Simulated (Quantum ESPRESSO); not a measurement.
# Si3N4 (P1) in Quantum ESPRESSO: convergence with wavefunction cutoff

Aim: find how far wavefunction cutoff must go before the results for Si3N4 settle, at PBE. This setting moves, with any that are tied to it; all else stays.

Everything below comes from runs of Quantum ESPRESSO 7.5. Logs are shortened: lines on timing, memory, paths and dates and some standing lists are left out, and cuts for length are marked.

### 1 The cell of the first run

The typed cell holds 7 atoms: a = 4.131 Å, b = 4.131 Å, c = 4.131 Å, α = 90.00°, β = 90.00°, γ = 90.00°.

The cell was built by a generator and needn't be a form met in nature.

The cell isn't the ideal one: atoms moved at random, drawn with an rms of 0.02 Å.

### 2 With wavefunction cutoff 36 Ry

Input file pw.in:

```
&CONTROL
  calculation = 'scf'
  prefix = 'pwscf'
  outdir = './tmp'
  pseudo_dir = './pseudo'
  tprnfor = .true.
  tstress = .true.
  disk_io = 'nowf'
/
&SYSTEM
  ibrav = 0
  nat = 7
  ntyp = 2
  ecutwfc = 36
  nbnd = 24
  occupations = 'smearing'
  smearing = 'mv'
  degauss = 0.00734986
/
&ELECTRONS
  conv_thr = 1.4d-09
  electron_maxstep = 120
  mixing_beta = 0.5
/
ATOMIC_SPECIES
Si    28.0850 Si.upf
N     14.0070 N.upf
CELL_PARAMETERS angstrom
   4.1307800000    0.0000000000    0.0000000000
   0.0000000000    4.1307800000    0.0000000000
   0.0000000000    0.0000000000    4.1307800000
ATOMIC_POSITIONS crystal
Si     0.0010490000    0.0002170000    0.5014400000
Si     0.4976610000   -0.0017500000    0.0036380000
Si     0.0029280000    0.4984710000    0.0009470000
N      0.2371510000    0.2405850000    0.7588490000
N      0.7628560000    0.7616620000    0.7609350000
N      0.2369260000    0.7590190000    0.2393140000
N      0.7607110000    0.2403590000    0.2395730000
K_POINTS automatic
4 4 4 0 0 0
```

Potentials or basis: unnamed-code NC SR PBE.

On the command line:

```console
$ OMP_NUM_THREADS=1 pw.x -in pw.in > pw.out
```

Run time: 26 s. Hardware: 1 thread of Arm Neoverse V1, shared host; peak memory 0.06 GiB.

Results:

```
Free energy            : -1511.3011 eV
Pressure               : -75.3 GPa
Largest force          : 1.012 eV/Å
Band gap on the k mesh : 2.25 eV, indirect (least direct gap 2.41 eV)
```

### 3 With wavefunction cutoff 46 Ry

Changes to pw.in since step 2:

```diff
@@ -13,3 +13,3 @@
   ntyp = 2
-  ecutwfc = 36
+  ecutwfc = 46
   nbnd = 24
```

Potentials or basis: unnamed-code NC SR PBE.

On the command line:

```console
$ OMP_NUM_THREADS=1 pw.x -in pw.in > pw.out
```

Run time: 40 s. Hardware: 1 thread of Arm Neoverse V1, shared host; peak memory 0.08 GiB.

Results:

| Item | Value |
| --- | --- |
| Free energy | -1522.4044 eV |
| Pressure | -47.3 GPa |
| Largest force | 0.608 eV/Å |
| Band gap on the k mesh | 2.42 eV, indirect (least direct gap 2.62 eV) |

### 4 With wavefunction cutoff 55 Ry

Changes to pw.in since step 3:

```diff
@@ -13,3 +13,3 @@
   ntyp = 2
-  ecutwfc = 46
+  ecutwfc = 55
   nbnd = 24
```

On the command line:

```console
$ OMP_NUM_THREADS=1 pw.x -in pw.in > pw.out
```

It took 51 s on 1 thread of Arm Neoverse V1, shared host; peak memory 0.1 GiB.

What came out:

```
Free energy            : -1526.8698 eV
Pressure               : -23.7 GPa
Largest force          : 0.646 eV/Å
Band gap on the k mesh : 2.49 eV, indirect (least direct gap 2.68 eV)
```

### 5 With wavefunction cutoff 64 Ry

Changes to pw.in since step 4:

```diff
@@ -13,3 +13,3 @@
   ntyp = 2
-  ecutwfc = 55
+  ecutwfc = 64
   nbnd = 24
```

On the command line:

```console
$ OMP_NUM_THREADS=1 pw.x -in pw.in > pw.out
```

It took 56 s on 1 thread of Arm Neoverse V1, shared host; peak memory 0.12 GiB.

Results:

| Item | Value |
| --- | --- |
| Free energy | -1528.5588 eV |
| Pressure | -9.1 GPa |
| Largest force | 0.601 eV/Å |
| Band gap on the k mesh | 2.52 eV, indirect (least direct gap 2.70 eV) |

### 6 With wavefunction cutoff 73 Ry

Changes to pw.in since step 5:

```diff
@@ -13,3 +13,3 @@
   ntyp = 2
-  ecutwfc = 64
+  ecutwfc = 73
   nbnd = 24
```

Potentials or basis: unnamed-code NC SR PBE.

On the command line:

```console
$ OMP_NUM_THREADS=1 pw.x -in pw.in > pw.out
```

It took 82 s on 1 thread of Arm Neoverse V1, shared host; peak memory 0.13 GiB.

Results (log left out):

| Item | Value |
| --- | --- |
| Free energy | -1529.0685 eV |
| Pressure | -2.1 GPa |
| Largest force | 0.600 eV/Å |
| Band gap on the k mesh | 2.51 eV, indirect (least direct gap 2.71 eV) |

### 7 With wavefunction cutoff 82 Ry

Changes to pw.in since step 6:

```diff
@@ -13,3 +13,3 @@
   ntyp = 2
-  ecutwfc = 73
+  ecutwfc = 82
   nbnd = 24
```

On the command line:

```console
$ OMP_NUM_THREADS=1 pw.x -in pw.in > pw.out
```

Run time: 90 s. Hardware: 1 thread of Arm Neoverse V1, shared host; peak memory 0.15 GiB.

The run converged. Its results:

```
Free energy            : -1529.1762 eV
Pressure               : 0.2 GPa
Largest force          : 0.601 eV/Å
Band gap on the k mesh : 2.52 eV, indirect (least direct gap 2.72 eV)
```

### 8 With wavefunction cutoff 91 Ry

Changes to pw.in since step 7:

```diff
@@ -13,3 +13,3 @@
   ntyp = 2
-  ecutwfc = 82
+  ecutwfc = 91
   nbnd = 24
```

On the command line:

```console
$ OMP_NUM_THREADS=1 pw.x -in pw.in > pw.out
```

It took 1.7 min on 1 thread of Arm Neoverse V1, shared host; peak memory 0.18 GiB.

Results (log left out):

- Free energy: -1529.1870 eV
- Pressure: 0.6 GPa
- Largest force: 0.601 eV/Å
- Band gap on the k mesh: 2.52 eV, indirect (least direct gap 2.72 eV)

### 9 With wavefunction cutoff 109 Ry

Changes to pw.in since step 8:

```diff
@@ -13,3 +13,3 @@
   ntyp = 2
-  ecutwfc = 91
+  ecutwfc = 109
   nbnd = 24
```

Potentials or basis: unnamed-code NC SR PBE.

On the command line:

```console
$ OMP_NUM_THREADS=1 pw.x -in pw.in > pw.out
```

It took 2.8 min on 1 thread of Arm Neoverse V1, shared host; peak memory 0.23 GiB.

It converged, with:

```yaml
Free_energy: -1529.1898 eV
Pressure: 0.6 GPa
Largest_force: 0.601 eV/Å
Band_gap_on_the_k_mesh: 2.52 eV, indirect (least direct gap 2.72 eV)
```

### 10 With wavefunction cutoff 136 Ry

Changes to pw.in since step 9:

```diff
@@ -13,3 +13,3 @@
   ntyp = 2
-  ecutwfc = 109
+  ecutwfc = 136
   nbnd = 24
```

Potentials or basis: unnamed-code NC SR PBE.

On the command line:

```console
$ OMP_NUM_THREADS=1 pw.x -in pw.in > pw.out
```

pw.out:

```text
[... set-up lines left out ...]
     Self-consistent Calculation

     iteration #  1     ecut=   136.00 Ry     beta= 0.50
     Davidson diagonalization with overlap
     ethr =  1.00E-02,  avg # of iterations =  3.3

     total energy              =    -111.83342929 Ry
     estimated scf accuracy    <       1.94291679 Ry

     iteration #  2     ecut=   136.00 Ry     beta= 0.50
     Davidson diagonalization with overlap
     ethr =  6.07E-03,  avg # of iterations =  2.0

     total energy              =    -112.36849362 Ry
     estimated scf accuracy    <       0.18512442 Ry

     iteration #  3     ecut=   136.00 Ry     beta= 0.50
     Davidson diagonalization with overlap
     ethr =  5.79E-04,  avg # of iterations =  4.4

     total energy              =    -112.38939224 Ry
     estimated scf accuracy    <       0.01758807 Ry

     iteration #  4     ecut=   136.00 Ry     beta= 0.50
     Davidson diagonalization with overlap
     ethr =  5.50E-05,  avg # of iterations =  6.4

     total energy              =    -112.39274447 Ry
     estimated scf accuracy    <       0.00537739 Ry

     iteration #  5     ecut=   136.00 Ry     beta= 0.50
     Davidson diagonalization with overlap
     ethr =  1.68E-05,  avg # of iterations =  5.2

     total energy              =    -112.39346166 Ry
     estimated scf accuracy    <       0.00012710 Ry

     iteration #  6     ecut=   136.00 Ry     beta= 0.50
     Davidson diagonalization with overlap
     c_bands:  1 eigenvalues not converged
     c_bands:  1 eigenvalues not converged
     ethr =  3.97E-07,  avg # of iterations =  9.5

     total energy              =    -112.39353886 Ry
     estimated scf accuracy    <       0.00001019 Ry

     iteration #  7     ecut=   136.00 Ry     beta= 0.50
     Davidson diagonalization with overlap
     ethr =  3.18E-08,  avg # of iterations =  2.0

     total energy              =    -112.39353984 Ry
     estimated scf accuracy    <       0.00000185 Ry

     iteration #  8     ecut=   136.00 Ry     beta= 0.50
     Davidson diagonalization with overlap
     ethr =  5.79E-09,  avg # of iterations =  2.1

     total energy              =    -112.39354037 Ry
     estimated scf accuracy    <       0.00000016 Ry

     iteration #  9     ecut=   136.00 Ry     beta= 0.50
     Davidson diagonalization with overlap
     ethr =  4.94E-10,  avg # of iterations =  2.0

     total energy              =    -112.39354039 Ry
     estimated scf accuracy    <          9.6E-09 Ry

     iteration # 10     ecut=   136.00 Ry     beta= 0.50
     Davidson diagonalization with overlap
     ethr =  3.00E-11,  avg # of iterations =  3.2

     total energy              =    -112.39354040 Ry
     estimated scf accuracy    <          5.3E-09 Ry

     iteration # 11     ecut=   136.00 Ry     beta= 0.50
     Davidson diagonalization with overlap
     ethr =  1.67E-11,  avg # of iterations =  1.1

     End of self-consistent calculation

          k = 0.0000 0.0000 0.0000 ( 12797 PWs)   bands (ev):

    -9.5993  -5.8157  -5.7152  -5.6434  -0.2515  -0.2106   3.8796   3.8920
     3.9141   3.9290   4.9892   5.0466   5.1316   8.1558   8.1946   8.2713
    10.9865  11.1450  11.2429  12.5884  15.1583  15.2653  18.6205  19.8033

          k = 0.0000 0.0000 0.2500 ( 12757 PWs)   bands (ev):

    -9.2614  -6.5347  -5.7083  -5.6387   0.0499   0.6678   3.2966   3.5164
     3.5407   3.9857   4.6073   4.9514   5.0505   7.2895   8.0556   8.0996
    11.7402  12.3443  12.4571  13.7267  15.9572  16.4855  18.7513  19.6738

          k = 0.0000 0.0000-0.5000 ( 12732 PWs)   bands (ev):

    -8.6511  -7.5141  -5.6637  -5.5924   0.4338   2.2274   2.6106   2.6233
     3.1476   3.1840   5.0031   5.1085   5.2328   6.1355   7.8479   7.9015
    13.2386  14.0562  14.1229  14.2536  16.9329  17.8484  18.6764  18.7452

          k = 0.0000 0.2500 0.2500 ( 12754 PWs)   bands (ev):

    -8.9278  -6.5701  -6.2016  -5.7022   0.5522   0.8290   2.2142   3.2798
     3.8646   3.9018   4.3188   5.0991   5.4298   6.9385   7.8616   8.1657
    12.6125  12.9828  13.2387  14.5142  16.9199  17.1682  18.7269  18.7766

          k = 0.0000 0.2500-0.5000 ( 12740 PWs)   bands (ev):

    -8.3259  -7.3229  -6.1841  -5.7738   0.6656   1.3826   2.1272   2.2201
     3.7370   4.1838   4.5214   5.0310   5.2597   6.7269   7.8385   8.0099
    13.9101  14.2350  14.7351  15.2145  17.1845  17.2918  17.8414  18.1131

          k = 0.0000-0.5000-0.5000 ( 12656 PWs)   bands (ev):

    -7.6630  -7.1302  -6.9885  -6.0026   0.9188   1.0662   1.8108   1.9797
     3.7748   3.8119   4.6358   5.1897   5.8930   6.6563   8.0813   8.2298
    14.6197  14.6305  16.2225  16.4000  16.6563  16.7530  17.4077  18.2610

          k = 0.2500 0.2500 0.2500 ( 12728 PWs)   bands (ev):

    -8.6112  -6.4936  -6.3848  -5.9944   0.4174   0.4897   1.8685   3.2557
     3.3373   4.5129   4.6698   5.4071   5.4800   6.7675   8.1567   8.2198
    13.2864  13.4316  13.5061  15.1206  17.1858  17.2852  18.7255  18.9288

          k = 0.2500 0.2500-0.5000 ( 12734 PWs)   bands (ev):

    -8.0222  -7.1672  -6.3404  -6.0159   0.0821   0.5738   1.0902   3.3066
     4.0890   4.4639   4.8576   5.1319   5.4076   7.2749   8.0095   8.1935
    14.1847  14.5018  14.8628  15.6434  16.3220  16.8866  17.6036  18.7544

          k = 0.2500-0.5000-0.5000 ( 12728 PWs)   bands (ev):

    -7.4039  -7.0283  -6.8796  -6.1881   0.0104   0.0649   0.1663   3.5362
     4.3602   4.8662   4.8764   5.2994   5.8270   7.7262   8.1881   8.3285
    14.5872  14.6060  15.1020  16.2197  16.2700  17.0015  17.3970  17.6245

          k =-0.5000-0.5000-0.5000 ( 12712 PWs)   bands (ev):

    -6.9364  -6.8391  -6.7625  -6.6701  -0.6338  -0.5800  -0.4736   2.9866
     5.4584   5.5465   5.6603   5.6990   5.7317   8.3367   8.4200   8.4695
    14.0846  14.1019  14.1294  16.7424  16.7712  16.8500  18.3376  18.4994

          k = 0.2500 0.0000 0.0000 ( 12757 PWs)   bands (ev):

    -9.2664  -6.5069  -5.7632  -5.6030   0.0168   0.6876   3.2917   3.5533
     3.5625   3.9768   4.6353   4.9009   5.0264   7.2913   8.0257   8.1228
    11.7668  12.3069  12.4956  13.7438  15.8791  16.5501  18.6420  19.7061

          k = 0.0000 0.2500 0.0000 ( 12757 PWs)   bands (ev):

    -9.2607  -6.5393  -5.6744  -5.6694   0.0554   0.6641   3.2941   3.5181
     3.5324   3.9874   4.6041   4.9828   5.0300   7.2893   8.0621   8.0940
    11.7343  12.3849  12.4173  13.7255  15.9700  16.4745  18.7630  19.6769

          k =-0.5000 0.0000 0.0000 ( 12732 PWs)   bands (ev):

    -8.6795  -7.4629  -5.7183  -5.5549   0.3888   2.2299   2.6304   2.6387
     3.1935   3.2046   4.9424   5.0729   5.2364   6.1465   7.8231   7.9188
    13.2893  14.0656  14.1570  14.2591  16.8988  17.6111  18.6250  18.6620

          k = 0.0000-0.5000 0.0000 ( 12732 PWs)   bands (ev):

    -8.6467  -7.5221  -5.6284  -5.6248   0.4413   2.2258   2.6040   2.6185
     3.1498   3.1782   5.0422   5.0859   5.2308   6.1335   7.8548   7.8957
    13.2306  14.0588  14.1270  14.2412  16.9440  17.8755  18.6754  18.6872

          k = 0.0000-0.2500 0.2500 ( 12754 PWs)   bands (ev):

    -8.9332  -6.4230  -6.3494  -5.6984   0.5603   0.7339   2.2955   3.3428
     3.8954   4.0153   4.3438   5.0346   5.2777   6.8199   7.8398   8.2878
    12.6249  12.7849  13.3584  14.5928  16.9032  17.1651  18.7328  18.8968

          k = 0.2500 0.0000-0.2500 ( 12754 PWs)   bands (ev):

    -8.9356  -6.4961  -6.2672  -5.6991   0.5230   0.8100   2.2736   3.2864
     3.8676   3.9550   4.3098   5.0468   5.4143   6.8789   7.8397   8.2351
    12.6239  12.9182  13.2844  14.5738  16.7754  17.2548  18.6700  18.8176

          k =-0.2500 0.0000-0.2500 ( 12754 PWs)   bands (ev):

    -8.9362  -6.4832  -6.2808  -5.6975   0.5236   0.7920   2.2942   3.2919
     3.8503   3.9896   4.3087   5.0577   5.3702   6.8947   7.8402   8.2187
    12.6217  12.9250  13.2739  14.5832  16.7801  17.2691  18.6520  18.8680
[... 85 lines left out ...]
          k = 0.5000-0.2500-0.2500 ( 12734 PWs)   bands (ev):

    -8.0432  -7.1190  -6.3978  -5.9814   0.1026   0.5696   1.0670   3.2525
     4.0978   4.4888   4.8748   5.1696   5.3752   7.2999   8.0233   8.1460
    14.2418  14.4938  14.9046  15.6272  16.3779  16.7471  17.6091  18.6984

          k =-0.2500-0.5000 0.2500 ( 12734 PWs)   bands (ev):

    -8.0216  -7.1754  -6.3011  -6.0476   0.0435   0.5857   1.1122   3.3543
     4.0877   4.4726   4.8305   5.1331   5.3806   7.2614   7.9936   8.2236
    14.1438  14.5301  14.8177  15.6828  16.3185  16.9247  17.6073  18.7116

          k =-0.2500 0.5000-0.2500 ( 12734 PWs)   bands (ev):

    -8.0233  -7.1729  -6.3006  -6.0477   0.0287   0.5688   1.1401   3.3906
     4.0869   4.4711   4.8149   5.1477   5.3411   7.2631   8.0132   8.2057
    14.1540  14.5205  14.8161  15.6850  16.3248  16.9158  17.6093  18.7541

          k =-0.5000 0.2500 0.5000 ( 12728 PWs)   bands (ev):

    -7.4395  -6.9672  -6.9103  -6.1763   0.0086   0.0625   0.1671   3.5393
     4.3149   4.8205   4.8733   5.3527   5.8634   7.7036   8.2512   8.2807
    14.6101  14.6350  15.1015  16.1968  16.3080  17.0176  17.3512  17.6300

          k =-0.5000 0.5000 0.2500 ( 12728 PWs)   bands (ev):

    -7.4336  -6.9893  -6.8935  -6.1777   0.0060   0.0644   0.1681   3.5388
     4.3256   4.8169   4.8789   5.3385   5.8658   7.7062   8.2346   8.2953
    14.6004  14.6368  15.1033  16.1975  16.3106  17.0136  17.3552  17.6263

     the Fermi energy is     9.0273 ev

!    total energy              =    -112.39354040 Ry
     estimated scf accuracy    <          9.4E-10 Ry
     smearing contrib. (-TS)   =       0.00000000 Ry
     internal energy E=F+TS    =    -112.39354040 Ry

     The total energy is F=E-TS. E is the sum of the following terms:
     one-electron contribution =      -2.03109679 Ry
     hartree contribution      =      22.06211392 Ry
     xc contribution           =     -38.44787976 Ry
     ewald contribution        =     -93.97667777 Ry

     convergence has been achieved in  11 iterations

     Forces acting on atoms (cartesian axes, Ry/au):

     atom    1 type  1   force =    -0.01377247   -0.00017628   -0.00494484
     atom    2 type  1   force =     0.01495063    0.00673197   -0.01664285
     atom    3 type  1   force =    -0.02142322    0.00438325   -0.00820073
     atom    4 type  2   force =     0.01946230   -0.00696568    0.01042743
     atom    5 type  2   force =    -0.00833509   -0.00365393    0.00862598
     atom    6 type  2   force =     0.01037318    0.00577755    0.00736389
     atom    7 type  2   force =    -0.00125532   -0.00609688    0.00337112

     Total force =     0.047371     Total SCF correction =     0.000023

     Computing stress (Cartesian axis) and pressure

          total   stress  (Ry/bohr**3)                   (kbar)     P=        6.10
   0.00005286   0.00007651  -0.00001276            7.78       11.25       -1.88
   0.00007651   0.00003542   0.00005451           11.25        5.21        8.02
  -0.00001276   0.00005451   0.00003615           -1.88        8.02        5.32

=------------------------------------------------------------------------------=
   JOB DONE.
=------------------------------------------------------------------------------=
```

Run time: 3.1 min. Hardware: 1 thread of Arm Neoverse V1, shared host; peak memory 0.31 GiB.

Results:

```
Free energy            : -1529.1920 eV
Pressure               : 0.6 GPa
Largest force          : 0.601 eV/Å
Band gap on the k mesh : 2.52 eV, indirect (least direct gap 2.72 eV)
```

### 11 The series at a glance

| wavefunction cutoff | energy less the tightest run, at zero smearing (meV/atom) | pressure (GPa) | largest force (eV/Å) | gap on the mesh (eV) | SCF cycles | CPU time (s) | peak memory (GiB) |
| --- | --- | --- | --- | --- | --- | --- | --- |
| 36 Ry | 2555.84 | -75.27 | 1.012 | 2.250 | 11 | 26 | 0.06 |
| 46 Ry | 969.65 | -47.27 | 0.608 | 2.420 | 11 | 40 | 0.08 |
| 55 Ry | 331.74 | -23.72 | 0.646 | 2.485 | 11 | 51 | 0.1 |
| 64 Ry | 90.45 | -9.07 | 0.601 | 2.516 | 11 | 56 | 0.12 |
| 73 Ry | 17.64 | -2.15 | 0.600 | 2.513 | 11 | 82 | 0.13 |
| 82 Ry | 2.26 | 0.17 | 0.601 | 2.517 | 11 | 90 | 0.15 |
| 91 Ry | 0.71 | 0.61 | 0.601 | 2.517 | 11 | 100 | 0.18 |
| 109 Ry | 0.32 | 0.58 | 0.601 | 2.517 | 11 | 170 | 0.23 |
| 136 Ry | 0.00 | 0.61 | 0.601 | 2.517 | 11 | 190 | 0.31 |

Against the tightest run, the energy stays within 1 meV/atom from 91 Ry on; the pressure stays within 0.1 GPa from 91 Ry on; the largest force stays within 0.005 eV/Å from 64 Ry on; the gap on the mesh stays within 0.01 eV from 64 Ry on. The tightest run that finished is the yardstick and may itself not be fully converged.

Caveats: this smearing can shift energies of a crystal with a gap.
